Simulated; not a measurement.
Charge transition levels of Cl started on a N site in β-Si3N4 (first site at 0.700, 0.670, 0.417 in fractions of the cell)

Supercell of 42 atoms (a = 7.625 Å, b = 7.625 Å, c = 8.731 Å, α = 90.00°, β = 90.00°, γ = 120.00°), the single k point (¼, ¼, ¼) without its symmetry partners, the program with PAW and plane waves, without spin–orbit coupling. Each charge state was relaxed with PBEsol; other functionals are single points on PBEsol atoms unless said otherwise; where several starts ran, each row takes the lowest. The valence top and gap of the host come from its small cell on a dense mesh, with the band extrema sought between the mesh points, lined up by the mean potential. Energies hold the monopole and alignment terms (assumed dielectric constant 8) and put the Fermi level at the host's valence top.

PBEsol (host gap 4.19 eV):

```csv
charge,energy less that of q = +2 (eV),moment (μB),nearest atoms to the placed atom or the middle of the vacant sites (Å)
+2,0.000,0 (no spin),"Si 2.11, Si 2.11, Si 2.49, N 2.71"
+1,2.905,1.0,"Si 2.11, Si 2.11, Si 2.55, N 2.63"
0,5.124,0 (no spin),"Si 2.13, Si 2.14, Si 2.45, N 2.63"
−1,9.229,1.0,"Si 2.20, Si 2.22, Si 2.31, Si 2.48"
```

Where do the PBEsol transition levels lie? A level (q/q′) is [E(q′) − E(q)]/(q − q′).

Among the charges computed, from the valence top: (+2/0) at 2.56 eV; (0/−1) at 4.11 eV. The state +1 is never the lowest among those computed.

With a host gap of 5.76 eV, estimate where HSE06 (atoms relaxed with HSE06) puts the levels of the charges +2, +1, 0.

Among the charges computed, from the valence top: (+2/0) at 3.57 eV. The state +1 is never the lowest among those computed.

HSE06 (atoms relaxed with HSE06) (host gap 5.76 eV):

| charge | energy less that of q = +2 (eV) | moment (μB) | nearest atoms to the placed atom or the middle of the vacant sites (Å) |
| --- | --- | --- | --- |
| +2 | 0.000 | 0 (no spin) | Si 2.10, Si 2.10, Si 2.51, N 2.73 |
| +1 | 3.909 | 1.0 | Si 2.11, Si 2.11, Si 2.59, N 2.66 |
| 0 | 7.146 | 0 (no spin) | Si 2.12, Si 2.13, Si 2.49, N 2.66 |

With a host gap of 5.76 eV, estimate where HSE06 puts the levels of the charges +2, +1, −1.

Among the charges computed, from the valence top: (+2/+1) at 3.90 eV; (+1/−1) at 4.25 eV, across charges that are missing here (it is a level only if those are never the lowest).

HSE06 (host gap 5.76 eV):

```tsv
charge	energy less that of q = +2 (eV)	moment (μB)	nearest atoms to the placed atom or the middle of the vacant sites (Å)
+2	0.000	0 (no spin)	Si 2.11, Si 2.11, Si 2.49, N 2.71
+1	3.905	1.0	Si 2.11, Si 2.11, Si 2.55, N 2.63
−1	12.404	1.0	Si 2.20, Si 2.22, Si 2.31, Si 2.48
```

r²SCAN (host gap 4.98 eV):

```
charge  energy less that of q = +2 (eV)  moment (μB)  nearest atoms to the placed atom or the middle of the vacant sites (Å)
    +2                            0.000  0 (no spin)                                       Si 2.11, Si 2.11, Si 2.49, N 2.71
    +1                            3.243          1.0                                       Si 2.11, Si 2.11, Si 2.55, N 2.63
    −1                           10.500          1.0                                      Si 2.20, Si 2.22, Si 2.31, Si 2.48
```

Where do the r²SCAN transition levels lie? A level (q/q′) is [E(q′) − E(q)]/(q − q′).

Among the charges computed, from the valence top: (+2/+1) at 3.24 eV; (+1/−1) at 3.63 eV, across charges that are missing here (it is a level only if those are never the lowest).

A level within a few tenths of an eV of an edge may be shallow, or near the edge only because that functional's gap is too small. A cell of this size at one k point can't place a shallow carrier.

Each state relaxed from few starts and may have missed a lower structure; the structure can change with the charge, also beyond the atoms listed.

The alignment term reaches 0.32 eV here, and the levels are uncertain by a good part of that.

Chlorine on the nitrogen site is a deep double donor, not a source of free electrons: (+2/0) lies somewhat above midgap in both PBEsol and relaxed HSE06. The +2 state fits electron counting, since chloride in place of nitride leaves two electrons fewer to hold. Chlorine keeps two short Si contacts while the third is stretched, which suggests that the added electrons enter a state on under-bonded silicon rather than the filled chlorine shell.

The second electron costs less than the first, so +1 disproportionates into +2 and neutral: lattice relaxation and electron pairing outweigh Coulomb repulsion. The contacts around chlorine hardly change between +1 and neutral, so the relaxation responsible probably lies largely elsewhere. Allowing spin polarisation in the +2 and neutral states could only strengthen this negative-U ordering. The apparent (+2/+1) levels in the sets without a neutral state therefore don't show a stable +1 charge, and the PBEsol (0/−1) level is too close to the conduction edge to establish a deep acceptor.

Wall times, where recorded: PBEsol single point (5 runs, 2 to 42 atoms), 2.1 to 6.9 s each on 7 to 8 threads, plus one NVIDIA GB300 GPU for 2 of the runs; r2SCAN single point (8 runs, 2 to 42 atoms), 2.2 to 15 s each on 2 to 8 threads, plus one NVIDIA GB300 or H100 GPU for 4 of the runs; HSE06 single point (7 runs, 2 to 42 atoms), 2.8 to 48 s each on 2 to 8 threads, plus one NVIDIA GB300 or H100 GPU for 4 of the runs; PBEsol relaxation (4 runs, 42 atoms), 11 to 43 s each on one NVIDIA GB300 or H100 GPU, with 4 to 8 threads; HSE06 relaxation (5 runs, 42 atoms), 16 to 66 s each on 7 to 8 threads, plus one NVIDIA GB300 GPU for 3 of the runs. They ran on 2 to 8 threads of AMD EPYC 7R13 or Arm Neoverse V2 (where recorded), plus one NVIDIA GB300 or H100 GPU for 17 of the runs. Each time covers all that its run computed. Some machines were shared, and the program was a development build.
